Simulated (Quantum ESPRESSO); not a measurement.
Runs of Quantum ESPRESSO 7.5 on Ni2C. The cell holds a slab with vacuum, 6 atoms: a = 2.492 Å, b = 2.492 Å, c = 21.222 Å, α = 90.00°, β = 90.00°, γ = 120.00°. The cell was built by a generator and needn't be a form met in nature.

```csv
level,potentials or basis,cutoff (eV),form of the LDA correlation,gap on the mesh (eV),moment (μB),largest force (eV/Å)
vdW-DF-cx,SSSP 1.3 efficiency PBE,748,-,none,2.77,0.49
optB86b-vdW,SSSP 1.3 efficiency PBE,748,-,none,(b),0.38
LDA,PseudoDojo 0.4.1 SR LDA standard,1333,PW92,none,(a),(c)
PBE+D3(BJ),SSSP 1.3 efficiency PBE,748,-,none,2.79,0.27
rev-vdW-DF2,SSSP 1.3 efficiency PBE,748,-,none,2.70,0.35
PBE,SSSP 1.3 efficiency PBE,748,-,none,2.79,0.20
```

Alike in all rows: task single point; spin collinear, ferromagnetic start; cell as given; k mesh 10 × 10 × 1; smearing cold 0.15 eV.

Q: Fill in the values left out.

A: (a) 2.56; (b) 2.72; (c) 0.74.

Caveats: the potentials were made for another functional, which shifts forces and pressure (some runs).

A k mesh can miss the band edges.

A gap of «none» marks a metal or a gap under the smearing width.

Not every run made on this cell is shown here.

Time and hardware: 6 timed runs behind this (inputs of 6 atoms) took 5.5 to 26 min of wall time each (median 9.9 min), on one thread of various AMD EPYC and Intel Xeon processors. Among them: LDA single point, 5.5 min; PBE single point, 26 min. Each time covers all that its run computed. The hosts were shared with other jobs.
